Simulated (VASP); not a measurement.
The system is ZnCdSe2.

```
Zn Cd Se
1.0
     4.71881    0.00000    0.00000
    -2.35940    4.08661    0.00000
     0.00000    0.00000    5.83561
Zn Cd Se
1 1 2
Direct
  0.00000 0.00000 0.50000
  0.00000 0.00000 0.00000
  0.33333 0.66667 0.00000
  0.66667 0.33333 0.00000
```

The cell was built by a generator and needn't be a form met in nature.

- Program: VASP 6.6.1
- Task: relaxation of cell and atoms
- Functional: PBE
- Potentials or basis: VASP PAW PBE potentials, release 64 (Zn, Cd, Se)
- Cutoff: 520 eV
- k mesh: 4 × 4 × 3
- Occupations: gaussian, width 0.15 eV
- Spin: no spin polarisation

At the start: pressure 7.6 GPa; volume 28.13 Å³/atom.

Problem. Where does the relaxation end?

Solution. Over 8 steps the energy falls by 124.7 meV/atom and the volume is 31.60 Å³/atom (+12.3 %); space group P6/mmm (No. 191, to 0.05 Å).

Step by step:
```csv
step,energy change (eV),largest force (eV/Å),pressure (GPa),volume (Å³)
1,0.0000,0.0000,7.64,112.53
2,-0.4425,0.0000,-1.71,135.49
3,-0.4894,0.0000,-0.71,128.99
4,-0.4879,0.0000,0.06,128.14
5,-0.4888,0.0000,-0.15,128.51
6,-0.4924,0.0000,-0.02,127.67
7,-0.4987,0.0000,0.31,125.20
8,-0.4986,0.0000,-0.24,126.41
```

Final structure:
```cif
data_structure
_symmetry_space_group_name_H-M 'P 1'
_symmetry_Int_Tables_number 1
_cell_length_a 5.0780
_cell_length_b 5.0780
_cell_length_c 5.6606
_cell_angle_alpha 90.000
_cell_angle_beta 90.000
_cell_angle_gamma 120.000
_cell_volume 126.41
loop_
_atom_site_label
_atom_site_type_symbol
_atom_site_fract_x
_atom_site_fract_y
_atom_site_fract_z
_atom_site_occupancy
Zn1 Zn 0.00000 0.00000 0.50000 1
Cd1 Cd 0.00000 0.00000 0.00000 1
Se1 Se 0.33333 0.66667 0.00000 1
Se2 Se 0.66667 0.33333 0.00000 1
```

Time and hardware: the PBE cell relaxation behind this (4 atoms in its input) took 32 s of wall time on one MPI rank of Intel Xeon 6975P-C (Granite Rapids). Command: `mpirun -np 1 vasp_std > vasp.out`. The host was shared, so the time is rough.
